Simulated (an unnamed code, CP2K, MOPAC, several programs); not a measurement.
Energy against volume for Sr₂CaS₃ as one 6-atom ordering (P-3m1) on the rocksalt lattice, at fixed shape and fractional coordinates, computed by several methods (PBE and r2SCAN, where shown, with plane waves in the unnamed code); the cell shown is that of r2SCAN. With free coordinates or axes held, a curve is too stiff, and on another method's shape its minimum isn't the method's own volume. The symmetry is P-3m1 (No. 164, trigonal); a = 4.191 Å, c = 10.275 Å in the conventional setting, 26.05 Å³ an atom. Around Sr lie 6 S at 3.00 Å; around Ca lie 6 S at 2.90 Å; around S lie 6 Sr at 3.00 Å; around S lie 3 Ca at 2.90 Å and 3 Sr at 3.00 Å. (Calculated; spin-unpolarised; the phase may be known or hypothetical.) Energies count from each curve's lowest point; fits are third-order Birch-Murnaghan.

```cif
data_structure
_symmetry_space_group_name_H-M 'P-3m1'
_symmetry_Int_Tables_number 164
_cell_length_a 4.1911
_cell_length_b 4.1911
_cell_length_c 10.2749
_cell_angle_alpha 90.000
_cell_angle_beta 90.000
_cell_angle_gamma 120.000
_cell_volume 156.30
loop_
_atom_site_label
_atom_site_type_symbol
_atom_site_symmetry_multiplicity
_atom_site_Wyckoff_symbol
_atom_site_fract_x
_atom_site_fract_y
_atom_site_fract_z
_atom_site_occupancy
Sr1 Sr 2 d 0.66667 0.33333 0.67226 1
Ca1 Ca 1 a 0.00000 0.00000 0.00000 1
S1 S 1 b 0.00000 0.00000 0.50000 1
S2 S 2 d 0.66667 0.33333 0.15517 1
```

Question: PBE/DZVP (CP2K), on the shape of the cell shown, gives

| V (Å³/atom) | E (meV/atom) |
| --- | --- |
| 22.925 | 96.51 |
| 24.488 | 26.12 |
| 26.051 | 0.00 |
| 27.614 | 6.33 |
| 29.177 | 36.53 |

What equilibrium volume and bulk modulus follow?

Answer: V₀ = 26.47 Å³ an atom and B₀ = 51 GPa.

Question: PBE, on the shape of its own relaxed cell, gives

| V (Å³/atom) | E (meV/atom) |
| --- | --- |
| 24.672 | 16.69 |
| 25.459 | 3.92 |
| 26.247 | 0.00 |
| 27.034 | 3.64 |
| 27.822 | 13.73 |

What equilibrium volume and bulk modulus follow?

Answer: V₀ = 26.24 Å³ an atom and B₀ = 51 GPa.

Question: r2SCAN, on the shape of its own relaxed cell, gives
```csv
V (Å³/atom),E (meV/atom)
24.488,17.94
25.269,4.23
26.051,0.00
26.832,3.85
27.614,14.60
```
What equilibrium volume and bulk modulus follow?

Answer: V₀ = 26.05 Å³ an atom and B₀ = 55 GPa.

PBE/SZV (CP2K), on the shape of the cell shown:
```tsv
V (Å³/atom)	E (meV/atom)
22.925	271.19
24.488	143.51
26.051	64.88
27.614	20.88
29.177	0.00
```
The lowest point is an end point, so the minimum isn't bracketed.

PM7 (MOPAC), on the shape of the cell shown, as a cluster of 54 atoms at the zone centre:
```tsv
V (Å³/atom)	E (meV/atom)
22.925	0.00
24.488	19.10
26.051	60.37
27.614	125.25
29.177	266.60
```
The lowest point is an end point, so the minimum isn't bracketed.

Wall times, where recorded: PBE single point in the unnamed code (5 runs, 6 atoms), 3.9 to 4.4 s each on 2 threads; r2SCAN single point in the unnamed code (5 runs, 6 atoms), 8.4 to 9.4 s each on 2 threads. They ran on Arm Neoverse N1. The times give a sense of scale. The hosts were shared, so the times are rough. The unnamed code was a development build.
